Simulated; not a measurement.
**Be₅ZnO₆: rattling a relaxed structure**

The cell was found from a structure generator's guess, not taken from experiment.

All numbers below come from an electronic-structure code, DFT PBE, scalar-relativistic, plane waves, PAW. Cutoff 420 eV; k points 6×6×6 on the computed 12-atom cell (Γ-centred); Gaussian smearing, width 0.02 eV; no spin polarisation.

The cell below (12 atoms, space group P31m (No. 157)) is relaxed within its symmetry.

```yaml
crystal:
  lattice:
    - [4.86579, 0.00000, 0.00000]
    - [-2.43289, 4.21389, 0.00000]
    - [0.00000, 0.00000, 4.53528]
  atoms:
    - { symbol: Be, position: [0.66667, 0.33333, 0.49473] }
    - { symbol: Be, position: [0.33333, 0.66667, 0.49473] }
    - { symbol: Be, position: [0.00000, 0.34726, 0.00220] }
    - { symbol: Be, position: [0.65274, 0.65274, 0.00220] }
    - { symbol: Be, position: [0.34726, 0.00000, 0.00220] }
    - { symbol: Zn, position: [0.00000, 0.00000, 0.49466] }
    - { symbol: O, position: [0.66667, 0.33333, 0.86767] }
    - { symbol: O, position: [0.33333, 0.66667, 0.86767] }
    - { symbol: O, position: [0.00000, 0.00000, 0.93105] }
    - { symbol: O, position: [0.00000, 0.38297, 0.36430] }
    - { symbol: O, position: [0.61703, 0.61703, 0.36430] }
    - { symbol: O, position: [0.38297, 0.00000, 0.36430] }
```

For the test it was strained at random (σ = 1.5 % a component), the atoms were moved at random (σ = 0.05 Å), and all was relaxed again on a coarse 4×3×3 mesh (in the run’s order of axes) with 0.10 eV smearing, with no symmetry imposed.

Problem. Is the structure stable against such a distortion?

Solution. It returns, within 1 meV/atom of the unmoved cell on that mesh and with the same symmetry when read at 0.1 Å. No instability shows in this cell; modes of other wave vectors, which need another repeat, aren't tested.

Wall times with 12 atoms in the input, where recorded: PBE single point, 6.7 s; PBE cell relaxation (2 runs), 69 to 90 s each. They ran on one thread of Intel Xeon at 2.5 GHz (Skylake/Cascade Lake). Launch command: `dft run input.yaml --threads 1 --pin off --max-ram 2560MiB --backend cpu --events-out ev --progress --plain --runs-dir out`. This isn't a like-for-like benchmark. The hosts were shared with other jobs. The program was a development build.
